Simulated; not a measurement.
**Lu2NF3: competing structures**

All numbers below come from DFT PBE, scalar-relativistic, plane waves, PAW. Settings: cutoff 420 eV, Γ-centred meshes spaced at most about 0.3 Å⁻¹, and about 0.25 Å⁻¹ or finer for metals (2π included), Gaussian smearing. No spin polarisation.

Energies over the elements count from the elements' standard structures at the same level (F₂, N₂ as molecules), with no fitted energy shifts.

Temperature and zero-point effects are left out. The comparison covers the computed candidates alone. Kohn–Sham gaps at this level usually fall short of measured ones. The zero gap of Cmmm may come from the functional, which often closes small gaps.

Invented guesses were relaxed alike, and ends that match in structure were merged. ΔE counts from the first row. Coordination counts F or N atoms around Lu (for each partner element, those within 1.25 times its shortest distance or 1.15 times the sum of covalent radii, where it is the nearest in units of that sum or under 1.3; a plus sign parts groups by distance over the sum of covalent radii). The ends were matched against large subsets of the Crystallography Open Database and the Materials Project, so a missing match doesn't prove that a structure is unreported.

```json
{"#": "1", "reached from": "Zr2CuSb3 type (P-4m2)", "type and space group": "P-4m2 (No. 115)", "atoms": "6", "Å³/atom": "14.1", "coordination": "Lu 5", "ΔE (meV/atom)": "0", "gap on mesh (eV)": "1.56", "in databases": "no match"}
{"#": "2", "reached from": "Li3PrBi2 type (P-3m1)", "type and space group": "P-3m1 (No. 164)", "atoms": "6", "Å³/atom": "12.3", "coordination": "Lu 6+3", "ΔE (meV/atom)": "60", "gap on mesh (eV)": "3.14", "in databases": "no match"}
{"#": "3", "reached from": "Li2PrO3 type (Cmmm)", "type and space group": "Cmmm (No. 65)", "atoms": "6", "Å³/atom": "14.8", "coordination": "Lu 5+4", "ΔE (meV/atom)": "1330", "gap on mesh (eV)": "0.00", "in databases": "no match"}
```

The lowest: Space group P-4m2 (No. 115), tetragonal, a = 3.908 Å, c = 5.546 Å. Lu is surrounded by 3 F at 2.14–2.24 Å and 2 N at 2.24 Å; N is surrounded by 4 Lu at 2.24 Å; F on a site of symmetry -4m2 is surrounded by 4 Lu at 2.24 Å; F on a site of symmetry 2mm has 1 Lu at 2.14 Å. Its energy over the elements is −2.972 eV/atom. A negative formation energy is needed for stability but isn't enough: competing phases decide. An observed structure of this formula, if there is one, may be missing.

```xyz
6
Lattice="3.9080 0.0000 0.0000 0.0000 3.9080 0.0000 0.0000 0.0000 5.5464" Properties=species:S:1:pos:R:3 pbc="T T T"
Lu    0.0000    1.9540    4.4523
Lu    1.9540    0.0000    1.0941
N     0.0000    0.0000    0.0000
F     1.9540    1.9540    0.0000
F     0.0000    1.9540    2.3167
F     1.9540    0.0000    3.2298
```

The second: Space group P-3m1 (No. 164), trigonal, a = 3.638 Å, c = 6.452 Å. Lu has 3 F at 2.19 Å, 3 N at 2.51 Å and 3 F at 2.80 Å; around N lie 6 Lu at 2.51 Å and 6 F at 2.89 Å; F on a site of symmetry 3m is surrounded by 3 Lu at 2.19 Å, 3 F at 2.44 Å and 3 N at 2.89 Å; F on a site of symmetry -3m has 6 F at 2.44 Å and 6 Lu at 2.80 Å. Counting F or N atoms around Lu, the first has Lu 5 and the second has Lu 6+3. Cells relaxed within their symmetry can be saddle points.

```xyz
6
Lattice="3.6377 0.0000 0.0000 -1.8188 3.1503 0.0000 0.0000 0.0000 6.4520" Properties=species:S:1:pos:R:3 pbc="T T T"
Lu    0.0000    2.1002    1.3768
Lu    1.8188    1.0501    5.0752
N     0.0000    0.0000    0.0000
F     0.0000    2.1002    4.4700
F     1.8188    1.0501    1.9820
F     0.0000    0.0000    3.2260
```

Some types were kept out of the candidates beforehand, so the set may lack a known form.
